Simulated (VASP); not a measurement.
CuF2: single point with PBE0(alpha)

Crystal: CuF2.

```
Cu F
1.0
     2.93669    0.00000    0.00000
    -1.46835    2.54325    0.00000
     0.00000    0.00000    4.73749
Cu F
1 2
Direct
  0.00000 0.00000 0.00000
  0.33333 0.66667 0.25200
  0.66667 0.33333 0.74800
```

The cell comes from a database or a generator and needn't be the stable form of this composition.

- Program: VASP 6.6.1
- Task: single point
- Functional: PBE0(alpha)
- Potentials or basis: VASP PAW PBE potentials, release 64 (Cu, F)
- Cutoff: 520 eV
- k mesh: 5 × 5 × 3
- Occupations: fermi-dirac, width 0.05 eV
- Spin: no spin polarisation
- Share of exact exchange: 0.05
- Grid for exact exchange (PRECFOCK): Fast
- Exchange at q = 0: truncated
- Further INCAR settings: ALGO = Normal; EDIFF = 1e-06

```json
{
 "Pressure": "0.8 GPa",
 "Largest force": "1.086 eV/Å",
 "Band gap on the k mesh": "none (metal or under the smearing width)"
}
```

Forces on the atoms (eV/Å):
```
Cu   0.000  0.000  0.000
F    0.000  0.000 -1.086
F    0.000  0.000  1.086
```

Stress tensor (GPa, compression positive):
```
 5.76  0.00  0.00
 0.00  5.76  0.00
 0.00  0.00 -9.19
```

Levels at points of the mesh, in eV from the Fermi level:
| k point | band 8 | band 9 | band 10 | band 11 | band 12 | band 13 | band 14 | band 15 | band 16 |
| --- | --- | --- | --- | --- | --- | --- | --- | --- | --- |
| (0.00, 0.00, 0.00) | -2.55 | -1.78 | -1.78 | -1.46 | 0.01 | 0.01 | 3.74 | 9.78 | 13.34 |

It took 7.7 min on 1 thread of Intel(R) Xeon(R) Platinum 8488C (Sapphire Rapids) (shared host), peak memory 0.16 GiB.

Caveat: the k mesh is coarse (spacing up to 0.49 Å⁻¹), so the values aren't converged, least of all with exact exchange; the PAW data sets were made with another functional, which shifts forces and pressure a little; an odd number of electrons without spin polarisation forces a metal; a magnetic or distorted state may lie lower; the run has no spin polarisation.
